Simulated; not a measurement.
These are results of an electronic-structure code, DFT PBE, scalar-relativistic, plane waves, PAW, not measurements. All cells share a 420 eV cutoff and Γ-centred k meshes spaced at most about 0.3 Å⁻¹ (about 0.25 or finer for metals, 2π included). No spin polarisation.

Each guess is relaxed in cell and atoms at zero pressure, on a coarse mesh first where it starts far from rest and then on a converged one. The steps can't lower the symmetry of the start, but it can rise. Energies are static (0 K, no zero-point motion).

Two unrelaxed guesses for Al₃BAs₂:

Guess 1.

```
Al B As
1.0
     6.06850    0.00000    0.00000
    -3.03425    5.25547    0.00000
     0.00000    0.00000    3.06401
Al B As
3 1 2
Direct
  0.50000 0.00000 0.50000
  0.00000 0.50000 0.50000
  0.50000 0.50000 0.50000
  0.00000 0.00000 0.00000
  0.33333 0.66667 0.50000
  0.66667 0.33333 0.50000
```

Guess 2.

```
Al B As
1.0
     4.37627    0.00000    0.00000
    -2.18813    3.78996    0.00000
     0.00000    0.00000    7.02204
Al B As
3 1 2
Direct
  0.33333 0.66667 0.64600
  0.66667 0.33333 0.35400
  0.00000 0.00000 0.50000
  0.00000 0.00000 0.00000
  0.33333 0.66667 0.25575
  0.66667 0.33333 0.74425
```

Question: Do they relax into the same structure? If not, which is lower?

Answer: No. Guess 2 ends lower, by 1.13 eV/atom. Guess 1: P6/mmm at 16.3 Å³/atom → P6/mmm at 29.6 Å³/atom; Guess 2: P-3m1 at 19.4 Å³/atom → P-3m1 at 16.0 Å³/atom. Counting As or B atoms around Al (for each partner element, those within 1.25 times its shortest distance or 1.15 times the sum of covalent radii, where it is the nearest in units of that sum or under 1.3), the end of guess 1 has Al 2 and the end of guess 2 has Al 6. End of guess 1. Conventional cell: a = 8.826 Å, c = 2.633 Å. Al is surrounded by 2 As at 2.55 Å and 2 Al at 2.63 Å; B is surrounded by 2 B at 2.63 Å (long contacts); around As lie 3 Al at 2.55 Å and 2 As at 2.63 Å. End of guess 2. Conventional cell: a = 3.516 Å, c = 8.952 Å. Around Al on a site of symmetry 3m lie 3 B at 2.25 Å, 3 As at 2.77 Å and 3 Al at 2.81 Å; around B lie 6 Al at 2.25 Å; As has 3 Al at 2.60 Å and 3 Al at 2.77 Å; 1 more site not described.

Ends held by symmetry can be saddle points. Even the lowest of the cells shown lies +0.06 eV/atom against the elements. Some types were kept out of the candidates beforehand, so the set may lack a known form.
